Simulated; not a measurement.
Structure: an ordered 8-atom cell of LaY3N4 on the wurtzite lattice (P3m1) (no longer in that coordination), at its r2SCAN minimum. It is trigonal, P3m1 (No. 156); a = 4.047 Å, c = 10.367 Å in the conventional setting, 18.38 Å³ an atom. Y is surrounded by 4 N at 2.29–2.34 Å; Y is surrounded by 5 N at 2.34–2.61 Å; Y is surrounded by 5 N at 2.32–2.57 Å; La is surrounded by 4 N at 2.36–2.65 Å; N is surrounded by 5 Y at 2.29–2.61 Å; N is surrounded by 1 Y at 2.34 Å and 3 La at 2.36 Å; N is surrounded by 4 Y at 2.32–2.34 Å; N is surrounded by 4 Y at 2.34–2.57 Å and 1 La at 2.65 Å.

```cif
data_structure
_symmetry_space_group_name_H-M 'P3m1'
_symmetry_Int_Tables_number 156
_cell_length_a 4.0465
_cell_length_b 4.0465
_cell_length_c 10.3672
_cell_angle_alpha 90.000
_cell_angle_beta 90.000
_cell_angle_gamma 120.000
_cell_volume 147.01
loop_
_atom_site_label
_atom_site_type_symbol
_atom_site_symmetry_multiplicity
_atom_site_Wyckoff_symbol
_atom_site_fract_x
_atom_site_fract_y
_atom_site_fract_z
_atom_site_occupancy
Y1 Y 1 b 0.33333 0.66667 0.99379 1
Y2 Y 1 b 0.33333 0.66667 0.46611 1
Y3 Y 1 c 0.66667 0.33333 0.22791 1
La1 La 1 c 0.66667 0.33333 0.72484 1
N1 N 1 b 0.33333 0.66667 0.21422 1
N2 N 1 b 0.33333 0.66667 0.69145 1
N3 N 1 c 0.66667 0.33333 0.45137 1
N4 N 1 c 0.66667 0.33333 0.98030 1
```

The questions ask for values computed with an electronic-structure code on this geometry. The cell comes from a prototype generator: it can be a known phase or a hypothetical one. No magnetic order is allowed.

Given (12×12×4 mesh): The r2SCAN gap is indirect, 1.86 eV (H to K), below the direct gap of 2.00 eV at H–K (0.30 of the way from H).

(1) How does the gap change from r2SCAN to PBE (12×12×4)?

(2) Estimate the gap with PBE+SOC on 12×12×4.

(3) Estimate the gap with HSE06 on 6×6×2.

(4) Estimate the gap with PBE0 on 6×6×2.

(5) What are ε∞ and the Born charges with r2SCAN?

## Answers

(1) PBE gives an indirect gap of 1.63 eV, from H to K; the least direct gap is 1.77 eV at H–K (0.30 of the way from H). The gap differs by -0.23 eV from r2SCAN's.

(2) PBE+SOC gives an indirect gap of 1.46 eV, from H to K; the least direct gap is 1.63 eV at H–K (0.30 of the way from H). Spin-orbit coupling itself accounts for -0.17 eV. The gap differs by -0.40 eV from r2SCAN's.

(3) The HSE06 gap is indirect, 2.46 eV (H to K), below the direct gap of 2.62 eV at K. The gap differs by +0.60 eV from r2SCAN's.

(4) PBE0 gives an indirect gap of 3.16 eV, from H to K; the least direct gap is 3.32 eV at K. The gap differs by +1.30 eV from r2SCAN's.

(5) The clamped-ion dielectric constant comes out as 6.28 along x and y, 6.49 along z. Born charges, averaged over directions: Y +3.15, La +3.66, N -3.54 to -3.12 e.

Only the levels marked +SOC include spin-orbit coupling.

The meshes of the hybrids are coarse, so their gaps aren't converged to the digits shown.

Cost: 8 timed runs behind this (inputs of 8 atoms) took 4.5 to 62 s of wall time each (median 19 s), on 4 threads of AMD EPYC 9R45 (Zen 5). For example: PBE band structure, 4.5 s; r2SCAN single point, 5.9 s; r2SCAN relaxation, 12 s; PBE relaxation, 15 s; HSE06 single point, 62 s; PBE0 single point, 62 s. Launch command: `dft run input.yaml --threads 4 --pin off --max-ram 6451MiB --backend cpu --events-out ev --progress --plain --runs-dir out`. Each time covers all that its run computed. The hosts were shared, so the times are rough. The program was a development build.
